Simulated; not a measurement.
Computed with DFT PBE, scalar-relativistic, plane waves, PAW. All cells share a 420 eV cutoff and Γ-centred k meshes spaced at most about 0.3 Å⁻¹ (about 0.25 or finer for metals, 2π included). No spin polarisation.

Each guess is relaxed in cell and atoms at zero pressure, on a coarse mesh first where it starts far from rest and then on a converged one. The steps can't lower the symmetry of the start, but it can rise. Energies are static (0 K, no zero-point motion).

Two unrelaxed guesses for La₃F:

Guess 1.

Space group Fm-3m (No. 225). a = 7.472 Å, b = 7.472 Å, c = 7.472 Å, α = 90.00°, β = 90.00°, γ = 90.00°
```json
{"atom": "La", "site": "8c", "symmetry": "-43m", "x": "0.2500", "y": "0.7500", "z": "0.7500"}
{"atom": "La", "site": "4a", "symmetry": "m-3m", "x": "0.0000", "y": "0.0000", "z": "0.0000"}
{"atom": "F", "site": "4b", "symmetry": "m-3m", "x": "0.5000", "y": "0.0000", "z": "0.0000"}
```

Guess 2.

Space group Pm-3m (No. 221). a = 5.185 Å, b = 5.185 Å, c = 5.185 Å, α = 90.00°, β = 90.00°, γ = 90.00°
```csv
atom,site,symmetry,x,y,z
La,3c,4/mm.m,0.0000,0.5000,0.5000
F,1a,m-3m,0.0000,0.0000,0.0000
```

Task: Do they relax into the same structure? If not, which is lower?

Result: No. Guess 2 ends lower, by 96 meV/atom. Guess 1: Fm-3m at 26.1 Å³/atom → Fm-3m (BiF3 (D0_3) type) at 28.1 Å³/atom; Guess 2: Pm-3m at 34.8 Å³/atom → Pm-3m at 28.5 Å³/atom. Counting La atoms around F (those within 1.25 times the shortest such distance or 1.15 times the sum of covalent radii, 1.27 where that leaves under three; a plus sign parts nearer from farther groups; the shortest distance is added where it exceeds 1.18 times the sum of covalent radii), the end of guess 1 has F 8+6 from 3.3 Å and the end of guess 2 has F 12 from 3.4 Å. End of guess 1. Conventional cell: a = 7.659 Å. Around La on a site of symmetry -43m lie 4 F at 3.32 Å, 4 La at 3.32 Å and 6 La at 3.83 Å; La on a site of symmetry m-3m is surrounded by 8 La at 3.32 Å and 6 F at 3.83 Å; F is surrounded by 8 La at 3.32 Å and 6 La at 3.83 Å. End of guess 2. Conventional cell: a = 4.848 Å. La has 4 F at 3.43 Å and 8 La at 3.43 Å; F is surrounded by 12 La at 3.43 Å.

Ends held by symmetry can be saddle points. Neither end is the lowest form computed: that has the anti-ReO3 type, space group Pm-3m (No. 221) and lies 0.33 eV/atom below the better end. Some types were kept out of the candidates beforehand, so the set may lack a known form.
